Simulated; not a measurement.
# Si/ZrSe2/Ca: a contact from a semiconductor to a metal, part 2 of 5

Aim: where the metal's Fermi level sits in the semiconductor's gap in Si/ZrSe2/Ca, and what the stack passes. The semiconductor is Si diamond(111), undoped, with its far face capped by hydrogen, and the metal is Ca fcc(111), with ZrSe2 1T layers between them (two layers in the relaxed core). After relaxation the nearest pair at the metal is Ca–Se at 2.97 Å, at a slant. The common net has a side of 3.868 Å, which strains the semiconductor by +0.0 %, the layer between by +2.3 % and the metal by -0.9 %, against typed lattice constants near PBE's. The first steps treat the bulk crystals alone.

PBE+D3(BJ) DFT, plane waves, PAW files (the session's first sound run).

So far: Starting point; The strained electrode, 6 atoms, electrode Si diamond(111); The strained electrode, 3 atoms, electrode Ca fcc(111).

### 4. Relaxation

System of this step: Si/ZrSe2/Ca. The cell holds 18 atoms: 6 Si, 4 Se, 2 Zr, 5 Ca and 1 H. Its edges and angles: a = 3.868 Å, b = 3.868 Å, c = 51.034 Å, α = 90.0°, β = 90.0°, γ = 120.0°. Vacuum lies along c.

The bonds at the contact set its dipole, and with it the barrier heights, so the interface is relaxed first in a short slab. The dipole correction removes the field between the unlike outer faces.

The input, input.yaml:

```yaml
crystal:
  lattice:
    - [3.868, 0.0, 0.0]
    - [-1.934, 3.3497862618, 0.0]
    - [0.0, 0.0, 51.0340116582]
  atoms:
    - { symbol: Si, position: [0.0, 0.0, 0.1567582038] }
    - { symbol: Si, position: [0.33333333, 0.66666667, 0.1722284456] }
    - { symbol: Si, position: [0.33333333, 0.66666667, 0.2186391712] }
    - { symbol: Si, position: [0.66666667, 0.33333333, 0.234109413] }
    - { symbol: Si, position: [0.66666667, 0.33333333, 0.2805201386] }
    - { symbol: Si, position: [0.0, 0.0, 0.2959903804] }
    - { symbol: Se, position: [0.33333333, 0.66666667, 0.3528152293] }
    - { symbol: Zr, position: [0.0, 0.0, 0.3837749745] }
    - { symbol: Se, position: [0.66666667, 0.33333333, 0.4147347198] }
    - { symbol: Se, position: [0.33333333, 0.66666667, 0.4731271507] }
    - { symbol: Zr, position: [0.0, 0.0, 0.5040868959] }
    - { symbol: Se, position: [0.66666667, 0.33333333, 0.5350466412] }
    - { symbol: Ca, position: [0.0, 0.0, 0.5918714901] }
    - { symbol: Ca, position: [0.33333333, 0.66666667, 0.6547140666] }
    - { symbol: Ca, position: [0.66666667, 0.33333333, 0.7175566431] }
    - { symbol: Ca, position: [0.0, 0.0, 0.7803992197] }
    - { symbol: Ca, position: [0.33333333, 0.66666667, 0.8432417962] }
    - { symbol: H, position: [0.0, 0.0, 0.1273660406] }
kpoints:
  mp_grid: { grid: [8, 8, 1] }
scf:
  occupations: { method: fermi_dirac, width: 0.1 }
  max_iter: 150
hamiltonian:
  xc: pbe
  dispersion: d3bj
efield:
  axis: 3
  dipole_correction: true
relax:
  f_tol: 0.04
  max_steps: 60
output:
  forces: true
```

On the command line:

```console
$ dft run input.yaml --threads 4 --pin off --max-ram 16384MiB --backend cpu --events-out ev --progress --plain --runs-dir out
```

Numbers of over 12 decimals in the logs are rounded to 6 here.

Output:

```text
[...]
Crystal: 18 atoms, lattice volume = 661.246 Å³
Basis set: ecut = 420 eV, 13011 PW (Γ), exchange–correlation on 54×54×720 points (8 copies of the dense FFT grid, shifted against one another)
Bands: 100, of which v1, the nominal top of the filled ones, is band 82 counted from 1 (81 counted from 0)
Symmetry: 6 space group operations
[...]
k-points: 10 of 64 (time reversal used)
[...]
SCF iter   1: F=—  HF=-43171.168405 eV  |F-HF|=—  |Δ(HF+E_count)|=         —  Δρ=4.35e-3  dr2=9.40e0  ethr=1.77e-3  p=0.060 e·Å  D=1.65e-2 V/Å  ΔV_dip=-0.84 eV  dr2_dipole=2.87e0  V_vac-E_F(+/−)=2.95/3.81 eV  ⟨swp⟩=17.2  Hψ=6152  notcnv=0
efield: sawtooth ramp at fractional position 0.9353 (placed from the atoms, in the widest stretch of the axis that holds none; the zero of the levels goes with the place), width 0.1000; the density the first Hamiltonian is built on has a dipole p = 0.060 e·Å; the dipole correction subtracts the counter field D = 1.65e-2 V/Å, which shifts the + side's vacuum level by -0.84 eV against the − side's; the planar-averaged density in the ramp window peaks in size at 7.5e-4 e/Å³
[...]
SCF iter   2: F=—  HF=-43171.077260 eV  |F-HF|=—  |Δ(HF+E_count)|=   9.11e-2  Δρ=1.89e-3  dr2=1.66e-1  ethr=1.77e-3  p=0.137 e·Å  D=3.74e-2 V/Å  ΔV_dip=-1.91 eV  dr2_dipole=3.06e-2  V_vac-E_F(+/−)=2.98/4.91 eV  ⟨swp⟩=3.2  Hψ=1308  notcnv=0
[...]
SCF iter   7: F=-43171.050420 eV  HF=-43171.050430 eV  |F-HF|=9.18e-6  |Δ(HF+E_count)|=   1.35e-6  Δρ=1.03e-5  dr2=6.19e-6  ethr=2.45e-8  p=0.102 e·Å  D=2.78e-2 V/Å  ΔV_dip=-1.42 eV  dr2_dipole=3.58e-6  V_vac-E_F(+/−)=2.99/4.43 eV  ⟨swp⟩=4.0  Hψ=3065  notcnv=0
WARN: efield: at this solve's end the planar-averaged density reaches 5.56e-4 e/Å³ inside the ramp window [0.9157, 0.0549] (bound 1e-5 e/Å³); the window's nearer edge stands 3.70 Å from this solve's nearest atom along the axis. Its work functions, free energy, forces, stress, dipole, levels and responses can be off, and this figure does not tell by how much. The cell may have no vacuum along `efield.axis`. A short vacuum, a low `basis.ecutwfc` or `basis.ecutrho_ratio` and negative occupations (`scf.occupations.method`) can put density there. See the manual's quickstart, § The vacuum guard
SCF 1 converged in 7 iterations: F = -43171.050420 eV  dr2 = 6.19e-6
[...]
relax step   1: F+E_penalty+E_count = -43171.05042036 eV  Δ(F+E_penalty+E_count) = +0.000e0 eV  max|allowed force component| = 9.444e-1 eV/Å  Δτ_max = 0.0000 Å  (7 SCF iters, dr2 threshold 4.00e-5 eV, accepted)
[...]
SCF iter   1: F=—  HF=-43171.385746 eV  |F-HF|=—  |Δ(HF+E_count)|=         —  Δρ=5.88e-3  dr2=1.65e0  ethr=9.67e-4  p=0.101 e·Å  D=2.78e-2 V/Å  ΔV_dip=-1.42 eV  dr2_dipole=6.15e-1  V_vac-E_F(+/−)=2.97/4.40 eV  ⟨swp⟩=1.0  Hψ=3980  notcnv=0
efield: sawtooth ramp at fractional position 0.9353 (handed on by an earlier solve), width 0.1000; the density the first Hamiltonian is built on has a dipole p = 0.101 e·Å; the dipole correction subtracts the counter field D = 2.78e-2 V/Å, which shifts the + side's vacuum level by -1.42 eV against the − side's; the planar-averaged density in the ramp window peaks in size at 4.3e-4 e/Å³
[...]
SCF iter   2: F=—  HF=-43171.341710 eV  |F-HF|=—  |Δ(HF+E_count)|=   4.40e-2  Δρ=2.19e-3  dr2=3.22e-1  ethr=9.67e-4  p=0.086 e·Å  D=2.34e-2 V/Å  ΔV_dip=-1.20 eV  dr2_dipole=1.17e-1  V_vac-E_F(+/−)=2.93/4.13 eV  ⟨swp⟩=3.3  Hψ=1681  notcnv=0
[...]
SCF iter   7: F=-43171.320561 eV  HF=-43171.320572 eV  |F-HF|=1.05e-5  |Δ(HF+E_count)|=   2.18e-6  Δρ=1.47e-5  dr2=1.16e-5  ethr=3.42e-8  p=0.103 e·Å  D=2.81e-2 V/Å  ΔV_dip=-1.43 eV  dr2_dipole=1.63e-7  V_vac-E_F(+/−)=2.97/4.42 eV  ⟨swp⟩=4.0  Hψ=3142  notcnv=0
[...]
SCF 2 converged in 7 iterations: F = -43171.320561 eV  dr2 = 1.16e-5
relax step   2: F+E_penalty+E_count = -43171.32056114 eV  Δ(F+E_penalty+E_count) = -2.701e-1 eV  max|allowed force component| = 8.130e-1 eV/Å  Δτ_max = 0.1928 Å  (7 SCF iters, dr2 threshold 5.57e-5 eV, accepted)
[...]
SCF iter   1: F=—  HF=-43171.582135 eV  |F-HF|=—  |Δ(HF+E_count)|=         —  Δρ=3.45e-3  dr2=5.17e-1  ethr=2.80e-4  p=0.103 e·Å  D=2.81e-2 V/Å  ΔV_dip=-1.43 eV  dr2_dipole=2.66e-4  V_vac-E_F(+/−)=2.97/4.41 eV  ⟨swp⟩=1.1  Hψ=3835  notcnv=0
[...]
eigensolver tolerance schedule calibrated: the retry pair's looser diagonalisation under-reported the residual by θ = 0.12 (0.11/decade); ethr = c·dr2/N_el runs at the constant in force after the calibration composes with the one it found (an armed cap, an earlier calibration), c = 8.0e-2
[...]
SCF iter   2: F=—  HF=-43171.555679 eV  |F-HF|=—  |Δ(HF+E_count)|=   2.65e-2  Δρ=1.42e-3  dr2=4.92e-2  ethr=2.53e-4  p=0.097 e·Å  D=2.67e-2 V/Å  ΔV_dip=-1.36 eV  dr2_dipole=5.80e-3  V_vac-E_F(+/−)=2.95/4.32 eV  ⟨swp⟩=2.1  Hψ=1699  notcnv=0
[...]
SCF iter   6: F=-43171.550683 eV  HF=-43171.550700 eV  |F-HF|=1.65e-5  |Δ(HF+E_count)|=   1.44e-5  Δρ=2.83e-5  dr2=2.35e-5  ethr=2.02e-8  p=0.103 e·Å  D=2.81e-2 V/Å  ΔV_dip=-1.43 eV  dr2_dipole=2.40e-6  V_vac-E_F(+/−)=2.97/4.41 eV  ⟨swp⟩=3.0  Hψ=3456  notcnv=0
[...]
SCF 3 converged in 6 iterations: F = -43171.550683 eV  dr2 = 2.35e-5
relax step   3: F+E_penalty+E_count = -43171.55068311 eV  Δ(F+E_penalty+E_count) = -2.301e-1 eV  max|allowed force component| = 4.246e-1 eV/Å  Δτ_max = 0.1948 Å  (6 SCF iters, dr2 threshold 4.13e-5 eV, accepted)
[... from here on, the SCF cycles and remarks between the steps are left out ...]
relax step   4: F+E_penalty+E_count = -43171.64252284 eV  Δ(F+E_penalty+E_count) = -9.184e-2 eV  max|allowed force component| = 1.648e-1 eV/Å  Δτ_max = 0.1948 Å  (6 SCF iters, dr2 threshold 4.92e-5 eV, accepted)
relax step   5: F+E_penalty+E_count = -43171.68455114 eV  Δ(F+E_penalty+E_count) = -4.203e-2 eV  max|allowed force component| = 2.505e-1 eV/Å  Δτ_max = 0.1575 Å  (9 SCF iters, dr2 threshold 4.10e-6 eV, accepted)
relax step   6: F+E_penalty+E_count = -43171.73831481 eV  Δ(F+E_penalty+E_count) = -5.376e-2 eV  max|allowed force component| = 6.603e-2 eV/Å  Δτ_max = 0.1943 Å  (8 SCF iters, dr2 threshold 9.46e-6 eV, accepted)
relax step   7: F+E_penalty+E_count = -43171.77353880 eV  Δ(F+E_penalty+E_count) = -3.522e-2 eV  max|allowed force component| = 4.204e-2 eV/Å  Δτ_max = 0.1929 Å  (11 SCF iters, accepted)
relax step   8: F+E_penalty+E_count = -43171.81228545 eV  Δ(F+E_penalty+E_count) = -3.875e-2 eV  max|allowed force component| = 3.144e-2 eV/Å  Δτ_max = 0.1935 Å  (11 SCF iters, accepted)
relax step   9: F+E_penalty+E_count = -43171.83660892 eV  Δ(F+E_penalty+E_count) = -2.432e-2 eV  max|allowed force component| = 3.876e-2 eV/Å  Δτ_max = 0.1917 Å  (11 SCF iters, accepted)
relax step  10: F+E_penalty+E_count = -43171.84049782 eV  Δ(F+E_penalty+E_count) = -3.889e-3 eV  max|allowed force component| = 4.796e-2 eV/Å  Δτ_max = 0.1539 Å  (11 SCF iters, accepted)
relax step  11: F+E_penalty+E_count = -43171.84145005 eV  Δ(F+E_penalty+E_count) = -9.522e-4 eV  max|allowed force component| = 1.775e-2 eV/Å  Δτ_max = 0.0244 Å  (7 SCF iters, dr2 threshold 2.30e-6 eV, accepted)
[...]
SCF iter   4: F=-43171.841451 eV  HF=-43171.841451 eV  |F-HF|=7.44e-8  |Δ(HF+E_count)|=   8.70e-9  Δρ=1.05e-6  dr2=7.39e-8  ethr=6.13e-11  p=0.103 e·Å  D=2.81e-2 V/Å  ΔV_dip=-1.43 eV  dr2_dipole=8.14e-9  V_vac-E_F(+/−)=2.95/4.38 eV  ⟨swp⟩=4.2  Hψ=2844  notcnv=0
[...]
SCF 12 converged in 4 iterations: F = -43171.841451 eV  dr2 = 7.39e-8
relax step  12: F+E_penalty+E_count = -43171.84145060 eV  Δ(F+E_penalty+E_count) = -5.539e-7 eV  max|allowed force component| = 1.779e-2 eV/Å  Δτ_max = 0.0000 Å  (4 SCF iters, accepted)
SCF converged after 4 iterations
Free energy (F): -43171.841451 eV
[...]
Internal energy: -43171.474865 eV  (E = F + TS)
E sigma→0 (E₀):  -43171.658158 eV
Entropy (-TS):   -0.366586 eV (-20.366 meV/atom)
Fermi energy:    4.041881 eV
Dipole field:    D = 0.028035 V/Å  (p = 0.102449 e·Å, saw-weighted, corrected)
Work function:   Φ+ = 2.9482 eV   Φ− = 4.3802 eV
Levels:          The Fermi level and band energies are counted from a zero that moves with the ramp; work functions are not
Vacuum region:   at the solve's end the planar-averaged density reaches 4.35e-5 e/Å³ inside the ramp window [0.9157, 0.0549] (bound 1e-5 e/Å³)
[...]
--- Forces (eV/Å), atoms counted from 1 ---
  atom   1  Si     0.00000000    -0.00000000    -0.00558619
  atom   2  Si     0.00000000     0.00000000     0.00246479
  atom   3  Si     0.00000000    -0.00000000    -0.00346120
  atom   4  Si    -0.00000000     0.00000000     0.00535250
  atom   5  Si     0.00000000    -0.00000000     0.00296868
  atom   6  Si     0.00000000     0.00000000     0.00052098
  atom   7  Se     0.00000000    -0.00000000    -0.00946049
  atom   8  Zr    -0.00000000     0.00000000     0.01091447
  atom   9  Se     0.00000000     0.00000000    -0.00983960
  atom  10  Se     0.00000000    -0.00000000    -0.01052372
  atom  11  Zr     0.00000000    -0.00000000    -0.00426659
  atom  12  Se     0.00000000     0.00000000     0.01778987
  atom  13  Ca     0.00000000     0.00000000    -0.00076735
  atom  14  Ca    -0.00000000    -0.00000000     0.00519644
  atom  15  Ca    -0.00000000    -0.00000000     0.00104898
  atom  16  Ca    -0.00000000     0.00000000    -0.00104883
  atom  17  Ca    -0.00000000     0.00000000    -0.00261197
  atom  18  H      0.00000000     0.00000000     0.00125408
  max |Σ_I F_I| component: 5.51e-5 eV/Å
--- Relaxed structure (12 steps of the walk, 12 accepted, 0 SCFs on fresh bases) ---
  F+E_penalty+E_count = -43171.84145060 eV   max|allowed force component| = 1.779e-2 eV/Å
  atoms:
    - { symbol: Si, position: [3.001963699820727e-17, -1.8046835067146406e-17, 0.172761] }
    - { symbol: Si, position: [0.333333, 0.666667, 0.187487] }
    - { symbol: Si, position: [0.333333, 0.666667, 0.233550] }
    - { symbol: Si, position: [0.666667, 0.333333, 0.248567] }
    - { symbol: Si, position: [0.666667, 0.333333, 0.294822] }
    - { symbol: Si, position: [2.6722738223364194e-17, -1.8046835067146406e-17, 0.308618] }
    - { symbol: Se, position: [0.333333, 0.666667, 0.356174] }
    - { symbol: Zr, position: [1.717210328224659e-17, -1.8046835067146406e-17, 0.386622] }
    - { symbol: Se, position: [0.666667, 0.333333, 0.416692] }
    - { symbol: Se, position: [0.333333, 0.666667, 0.472203] }
    - { symbol: Zr, position: [1.1784850744461533e-17, -1.8046835067146406e-17, 0.501417] }
    - { symbol: Se, position: [0.666667, 0.333333, 0.534873] }
    - { symbol: Ca, position: [-3.846218369865538e-18, -1.8046835067146406e-17, 0.573195] }
    - { symbol: Ca, position: [0.333333, 0.666667, 0.634964] }
    - { symbol: Ca, position: [0.666667, 0.333333, 0.696324] }
[...]
- { symbol: Ca, position: [0.333333, 0.666667, 0.817772] }
    - { symbol: H, position: [2.9934283928416214e-17, -1.8046835067146406e-17, 0.143282] }
```

It took 3.1 min on 4 threads of Arm Neoverse V2, shared host; peak memory 1.8 GiB.

Relaxation path:

```csv
step,energy less that of the first step (eV),largest force component (eV/Å)
1,0.0000,0.9444
2,-0.2701,0.8130
3,-0.5003,0.4246
4,-0.5921,0.1648
5,-0.6341,0.2505
6,-0.6879,0.0660
7,-0.7231,0.0420
8,-0.7619,0.0314
9,-0.7862,0.0388
10,-0.7901,0.0480
11,-0.7910,0.0178
12,-0.7910,0.0178
```

Forces are held to the 6 operations that the run works with; a distortion that breaks them can't arise in this run.

The atoms that moved most (Å):

```csv
atom,dx,dy,dz,length
Ca17,0.000,0.000,-1.300,1.300
Ca16,0.000,0.000,-1.161,1.161
Ca15,0.000,0.000,-1.084,1.084
Ca14,0.000,0.000,-1.008,1.008
Ca13,0.000,0.000,-0.953,0.953
Si1,0.000,0.000,0.817,0.817
H18,0.000,0.000,0.812,0.812
Si2,0.000,0.000,0.779,0.779
```

This step gave:

- free energy: -43171.8415 eV
- Fermi energy: 4.042 eV

The largest force component on a free atom ends at 0.018 eV/Å. At one or more of this run's solves the program warned of density in the dipole ramp over its bound, where dipole, forces and levels can be off.

(Part 2 of 5 ends here.)

[Logs are printed without paths, hosts, clocks, repeated set-up lines and the standing remarks that a program may print on its own settings, such as how far it seeks lower states.]

[Hosts, paths, dates, database ids (printed as entryN), source tags and the programs' standing remarks are cut or masked in the printed files.]
